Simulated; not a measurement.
# Ge-73 NMR of the central transition in Ge₅P₆O₂₅

Cell: a COD entry, ions relaxed with PBE at fixed cell.

```cif
data_Ge5P6O25
_symmetry_space_group_name_H-M 'R-3:H'
_symmetry_Int_Tables_number 148
_cell_length_a 7.9940
_cell_length_b 7.9940
_cell_length_c 24.8700
_cell_angle_alpha 90.000
_cell_angle_beta 90.000
_cell_angle_gamma 120.000
loop_
_atom_site_label
_atom_site_type_symbol
_atom_site_symmetry_multiplicity
_atom_site_Wyckoff_symbol
_atom_site_fract_x
_atom_site_fract_y
_atom_site_fract_z
Ge1 Ge 6 c 0.0000 0.0000 0.8248
Ge3 Ge 3 a 0.0000 0.0000 0.0000
Ge4 Ge 6 c 0.0000 0.0000 0.5690
P P 18 f 0.6014 0.9593 0.5762
O12 O 18 f 0.8185 0.0409 0.5955
O18 O 18 f 0.9075 0.7864 0.2196
O24 O 18 f 0.8075 0.5590 0.2929
O30 O 3 b 0.0000 0.0000 0.5000
O31 O 18 f 0.5603 0.7985 0.5348
```

One atom of each set is listed; the run and its k-mesh use a cell of 36 atoms with edges of 9.49, 9.49, 9.49 Å.

Level of theory: DFT, PBE, plane waves and PAW, scalar-relativistic, 420 eV cutoff, Γ-centred 3×3×3 k-points, fixed occupations.

Ge-73 has I = 9/2 and Q = -196.0 mb (Pyykkö 2018); at 21.1 T its Larmor frequency is ν₀ = 31.4 MHz. Only the quadrupole interaction is simulated: positions count from each site's isotropic chemical shift, and J coupling is left out, as are shift anisotropy and dipolar coupling, which fast spinning averages.

**Question.** What does the Ge-73 spectrum (fast magic-angle spinning) show for each site?

**Answer.** 

```
site         first shell  C_Q (MHz)     η  P_Q (MHz)  δ_QIS (ppm)  breadth (kHz)
 Ge1  6 O at 1.85–1.91 Å       3.07  0.00       3.07        -13.2          0.891
 Ge3       6 O at 1.87 Å       2.50  0.00       2.50        -8.81          0.594
 Ge4  4 O at 1.72–1.77 Å      -1.38  0.00       1.38        -2.68          0.181
```

δ_QIS = −(ν_Q²/30ν₀²)[I(I+1) − 3/4](1 + η²/3) × 10⁶ ppm with ν_Q = 3|C_Q|/[2I(2I−1)]; it falls as 1/B₀² in ppm, and the breadth as 1/B₀ in kHz.

An axis of threefold or higher order runs through Ge1, Ge3 and Ge4, so V_zz lies along it and η is zero.

The run behind this (36 atoms in its input) needed 5.3 min of wall time on 4 threads of Arm Neoverse V1. The command was `dft run input.yaml --threads 4 --pin off --max-ram 8192MiB --backend cpu --events-out ev --progress --plain --runs-dir out`. The host was shared with other jobs. The program was a development build.
